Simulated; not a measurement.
This HfC structure is the end of a relaxation. The cell was found from a structure generator's guess, not taken from experiment.

Computed with DFT PBE, scalar-relativistic, plane waves, PAW. Cutoff 420 eV, Γ-centred mesh, Gaussian smearing, no spin polarisation.

```yaml
crystal:
  lattice:
    - [3.23544, 0.00000, 0.00000]
    - [-1.61772, 2.80197, 0.00000]
    - [0.00000, 0.00000, 2.91446]
  atoms:
    - { symbol: Hf, position: [0.66667, 0.33333, 0.00000] }
    - { symbol: C, position: [0.33333, 0.66667, 0.50000] }
```

The zero of energy is the elements' standard structures at the same level; no fitted shifts are applied.

Problem. What space group does it have?

Solution. P-6m2 (No. 187), the tungsten carbide type. Conventional cell: a = 3.235 Å, c = 2.914 Å. Around Hf lie 6 C at 2.37 Å and 2 Hf at 2.91 Å; around C lie 6 Hf at 2.37 Å.

Problem. What is its formation energy per atom?

Solution. −0.15 eV/atom.

Problem. Is it a metal?

Solution. There is no gap on the 18×18×18 mesh, but valence and conduction bands overlap by only 0.02 eV, so at this level it is a semimetal.

Problem. From what recipe could a structure generator have reached it?

Solution. One such recipe: 6-connected net, two elements alternating (P-6m2, No. 187). Other recipes can lead to the same cell.

The last run used an 18×18×18 mesh for its 2-atom cell and Gaussian smearing of 0.10 eV. These runs have no spin–orbit coupling, which can matter for Hf. The zero gap may come from the functional, which often closes small gaps, or the cell may be a true semimetal. The reference form of C is held partly by dispersion forces, which this level lacks. A structure relaxed within its symmetry needn't be a true minimum. Another cell of HfC relaxed alike, in P6_3/mmc, lies 0.57 eV/atom lower, so this cell isn't the stable form at this level.

Wall-clock times, where recorded: PBE single point (2 atoms), 1.6 s; PBE cell relaxation (4 runs, 2 to 4 atoms), 14 s to 1.9 min each. They ran on one thread of Arm Neoverse V1. Launch command: `dft run input.yaml --threads 1 --pin off --max-ram 2560MiB --backend cpu --events-out ev --progress --plain --runs-dir out`. Each time covers all that its run computed. The hosts were shared, so the times are rough. The program was a development build.
